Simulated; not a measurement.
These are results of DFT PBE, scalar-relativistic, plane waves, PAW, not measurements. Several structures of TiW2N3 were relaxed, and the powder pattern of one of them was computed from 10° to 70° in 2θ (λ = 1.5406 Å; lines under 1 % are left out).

Cu Kα1 powder pattern (kinematic, no thermal factors).
2θ (°) (relative intensity): 11.17 (28), 22.45 (25), 33.95 (31), 34.96 (13), 36.82 (100), 41.95 (84), 49.53 (15), 58.24 (4), 58.91 (36), 62.71 (25), 63.92 (3), 67.50 (9), 69.76 (11)

Question: Which structure gives it?
A.

Space group P-62m (No. 189). a = 4.974 Å, b = 4.974 Å, c = 2.814 Å, α = 90.00°, β = 90.00°, γ = 120.00°
```tsv
atom	site	symmetry	x	y	z
Ti	1b	-62m	0.0000	0.0000	0.5000
W	2d	-6..	0.6667	0.3333	0.5000
N	3f	m2m	0.6676	0.0000	0.0000
```

B.

Space group P-3m1 (No. 164). a = 2.961 Å, b = 2.961 Å, c = 7.915 Å, α = 90.00°, β = 90.00°, γ = 120.00°
```
atom  site  symmetry       x       y       z
  Ti    1a      -3m. 0.0000  0.0000  0.0000
   W    2d       3m. 0.3333  0.6667  0.6835
   N    2d       3m. 0.6667  0.3333  0.8475
   N    1b      -3m. 0.0000  0.0000  0.5000
```

C.

Space group P-6m2 (No. 187). a = 2.879 Å, b = 2.879 Å, c = 8.473 Å, α = 90.00°, β = 90.00°, γ = 120.00°
```csv
atom,site,symmetry,x,y,z
Ti,1b,-6m2,0.0000,0.0000,0.5000
W,2g,3m.,0.0000,0.0000,0.1695
N,1e,-6m2,0.6667,0.3333,0.0000
N,2i,3m.,0.6667,0.3333,0.3295
```

Answer: B. Its strongest line, at 2θ = 36.82°, has d = λ/(2 sin θ) = 2.439 Å and is the (1 0 1) reflection of the conventional P-3m1 cell with a = 2.961 Å, c = 7.915 Å. The others have their strongest lines at 48.8° (A); 48.7° (C).

The cells needn't be stable.
